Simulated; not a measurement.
**What a trial cell of YRu₂Rh₄ relaxes into**

Method: DFT PBE, scalar-relativistic, plane waves, PAW. Cutoff 420 eV, Gaussian smearing, Γ-centred meshes. Cell and atoms relax first on a coarse mesh, the cell is then made exact in the group found at 0.06 to 0.08 Å, and last on a converged mesh; the steps can't lower the symmetry of their start. No spin polarisation.

A trial structure of YRu₂Rh₄ was built thus: species swapped into a database cell of Li2CuF4 (Cmmm, No. 65), with Ru on the Li sites, Y on the Cu sites and Rh on the F sites. Lengths were set from tabulated atomic sizes, so they are only a guess.

```cif
data_structure
_symmetry_space_group_name_H-M 'Cmmm'
_symmetry_Int_Tables_number 65
_cell_length_a 6.5207
_cell_length_b 8.8291
_cell_length_c 3.3979
_cell_angle_alpha 90.000
_cell_angle_beta 90.000
_cell_angle_gamma 90.000
_cell_volume 195.62
loop_
_atom_site_label
_atom_site_type_symbol
_atom_site_symmetry_multiplicity
_atom_site_Wyckoff_symbol
_atom_site_fract_x
_atom_site_fract_y
_atom_site_fract_z
_atom_site_occupancy
Y1 Y 2 a 0.00000 0.00000 0.00000 1
Ru1 Ru 4 f 0.25000 0.75000 0.50000 1
Rh1 Rh 4 i 0.50000 0.73646 0.00000 1
Rh2 Rh 4 h 0.23069 0.00000 0.50000 1
```

Formation energies are uncorrected and refer to the elements' standard structures at the same level.

Question: Which structure results?

Answer: The symmetry stays Cmmm (No. 65). The volume per atom grows by 17.6 %, from 14.0 to 16.4 Å³. The shortest distance goes from 2.09 Å (Y–Rh) to 2.51 Å (Ru–Rh). Conventional cell: a = 8.381 Å, b = 9.803 Å, c = 2.799 Å. Around Y lie 2 Y at 2.80 Å, 6 Rh at 3.00–3.14 Å and 8 Ru at 3.51 Å; Ru is surrounded by 6 Rh at 2.51–2.61 Å, 2 Ru at 2.80 Å and 4 Y at 3.51 Å; Rh on a site of symmetry m2m has 4 Ru at 2.61 Å, 6 Rh at 2.73–2.80 Å and 1 Y at 3.14 Å; Rh on a site of symmetry 2mm is surrounded by 2 Ru at 2.51 Å, 6 Rh at 2.73–2.80 Å, 2 Y at 3.00 Å and 1 Rh at 3.07 Å.

```
Y Ru Rh
1.0
     4.19039   -4.90165    0.00000
     4.19039    4.90165    0.00000
     0.00000    0.00000    2.79897
Y Ru Rh
1 2 4
Direct
  0.00000 0.00000 0.00000
  0.50000 0.00000 0.50000
  0.00000 0.50000 0.50000
  0.67996 0.32004 0.00000
  0.31675 0.31675 0.50000
  0.68325 0.68325 0.50000
  0.32004 0.67996 0.00000
```

Question: How does it come out in energy, and is it a metal?

Answer: The formation energy is +0.14 eV/atom. The gap on the 6×6×12 mesh of the 7-atom cell is 0 eV (a metal).

The separate elements lie lower, so it is unstable against them.

The last run used Gaussian smearing of 0.10 eV. A structure relaxed within its symmetry needn't be a true minimum. Another cell of the same search, in I4/mmm, lies 0.33 eV/atom lower, so this cell isn't the stable form at this level.

Run times: 5 of the runs behind this (inputs of 7 atoms; 1 unconverged or failed) lasted 33 s to 1.8 min of wall time each (median 47 s), on one thread of Intel Xeon 6975P-C (Granite Rapids). Of these: PBE single point, 42 s; PBE cell relaxation (3 runs), 33 s to 1.8 min each. Launch command: `dft run input.yaml --threads 1 --pin off --max-ram 2560MiB --backend cpu --events-out ev --progress --plain --runs-dir out`. The times give a sense of scale, and aren't a controlled comparison. The hosts were shared with other jobs. The program was a development build.
